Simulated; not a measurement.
Is this CaO structure a true minimum?

The cell was reached from a generator's guess, though it ends in a space group that the Crystallography Open Database lists for this formula.

Level of theory: DFT PBE, scalar-relativistic, plane waves, PAW. Settings: cutoff 420 eV, Γ-centred mesh 8×8×8 on the computed 2-atom cell, Gaussian smearing of 0.02 eV; no spin polarisation.

The cell below (2 atoms, space group Fm-3m (No. 225)) is relaxed within its symmetry.

```
CELL_PARAMETERS angstrom
0.00000 2.41549 2.41549
2.41549 0.00000 2.41549
2.41549 2.41549 0.00000
ATOMIC_POSITIONS crystal
Ca 0.50000 0.50000 0.50000
O 0.00000 0.00000 0.00000
```

For the test a repeat of it with 4 atoms (edges 3.42, 3.42, 5.92 Å) was strained at random (σ = 1.5 % a component), the atoms were moved at random (σ = 0.10 Å), and all was relaxed again on a coarse 6×6×6 mesh (in the run’s order of axes) with 0.10 eV smearing, with no symmetry imposed.

Problem. Is the structure stable against such a distortion?

Solution. It returns, within 1 meV/atom of the unmoved cell on that mesh and with the same symmetry when read at 0.1 Å. No instability shows in this cell; modes of other wave vectors, which need another repeat, aren't tested.

Wall time of the runs, where recorded: PBE single point (4 atoms), 1.8 s; PBE cell relaxation (2 runs, 2 to 4 atoms), 1.8 to 79 s each. They ran on one thread of Arm Neoverse V1. Each time covers all that its run computed. The hosts were shared, so the times are rough. The program was a development build.
